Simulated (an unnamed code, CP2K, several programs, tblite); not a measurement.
Energy against volume for Cs2AgInBr6 (elpasolite), at fixed shape and fractional coordinates, computed by several methods (PBE and r2SCAN, where shown, with plane waves in the unnamed code); the cell shown is that of r2SCAN. With free coordinates or axes held, a curve is too stiff, and on another method's shape its minimum isn't the method's own volume. Space group Fm-3m (No. 225), cubic; a = 11.067 Å in the conventional setting, 33.89 Å³ an atom. Around Cs lie 12 Br at 3.91 Å; around Ag lie 6 Br at 2.83 Å; around In lie 6 Br at 2.70 Å; around Br lie 1 In at 2.70 Å and 1 Ag at 2.83 Å and 4 Cs at 3.91 Å. All values are calculated for a non-magnetic cell, which may be hypothetical. Energies count from each curve's lowest point; fits are third-order Birch-Murnaghan.

```yaml
crystal:
  lattice:
    - [0.00000, 5.53363, 5.53363]
    - [5.53363, 0.00000, 5.53363]
    - [5.53363, 5.53363, 0.00000]
  atoms:
    - { symbol: Cs, position: [0.25000, 0.25000, 0.25000] }
    - { symbol: Cs, position: [0.75000, 0.75000, 0.75000] }
    - { symbol: Ag, position: [0.00000, 0.00000, 0.00000] }
    - { symbol: In, position: [0.50000, 0.50000, 0.50000] }
    - { symbol: Br, position: [0.25598, 0.74402, 0.74402] }
    - { symbol: Br, position: [0.25598, 0.74402, 0.25598] }
    - { symbol: Br, position: [0.74402, 0.25598, 0.74402] }
    - { symbol: Br, position: [0.74402, 0.25598, 0.25598] }
    - { symbol: Br, position: [0.74402, 0.74402, 0.25598] }
    - { symbol: Br, position: [0.25598, 0.25598, 0.74402] }
```

PBE/DZVP (CP2K), on the shape of the cell shown:

| V (Å³/atom) | E (meV/atom) |
| --- | --- |
| 29.822 | 101.48 |
| 31.856 | 36.97 |
| 33.889 | 6.52 |
| 35.922 | 0.00 |
| 37.956 | 10.31 |

V₀ = 35.58 Å³ an atom and B₀ = 24 GPa.

GFN2-xTB (tblite), on the shape of the cell shown, as a cluster of 40 atoms at the zone centre:
```tsv
V (Å³/atom)	E (meV/atom)
29.822	12.30
31.856	0.00
33.889	5.38
35.922	22.02
37.956	46.52
```
This method gives a far smaller gap than DFT, or none.
V₀ = 32.14 Å³ an atom and B₀ = 20 GPa.

light PBE (260 eV and a coarse mesh), on the shape of the cell shown:
```
V (Å³/atom)  E (meV/atom)
     31.178         65.55
     32.534         15.70
     33.889          7.92
     35.245          3.90
     36.600          0.00
     37.956         17.99
```
The points scatter about the fit by more than 0.3 meV an atom, since at so low a cutoff the number of plane waves jumps with the volume, so no fit is quoted.

PBE, on the shape of its own relaxed cell:
```tsv
V (Å³/atom)	E (meV/atom)
33.051	11.65
34.105	2.90
35.160	0.00
36.215	1.98
37.270	8.01
```
V₀ = 35.23 Å³ an atom and B₀ = 24 GPa.

Q: r2SCAN, on the shape of its own relaxed cell, gives

| V (Å³/atom) | E (meV/atom) |
| --- | --- |
| 31.856 | 12.71 |
| 32.872 | 2.96 |
| 33.889 | 0.00 |
| 34.906 | 2.67 |
| 35.922 | 10.05 |

What equilibrium volume and bulk modulus follow?

A: V₀ = 33.88 Å³ an atom and B₀ = 30 GPa.

Spin-orbit coupling is left out, which matters wherever the heavy atoms make up the band edges.

Wall times, where recorded: PBE single point in the unnamed code (11 runs, 10 atoms), 1.3 to 6.8 s each on 2 threads; r2SCAN single point in the unnamed code (5 runs, 10 atoms), 13 to 14 s each on 2 threads. They ran on Arm Neoverse V1. Each time covers all that its run computed. The hosts were shared, so the times are rough. The unnamed code was a development build.
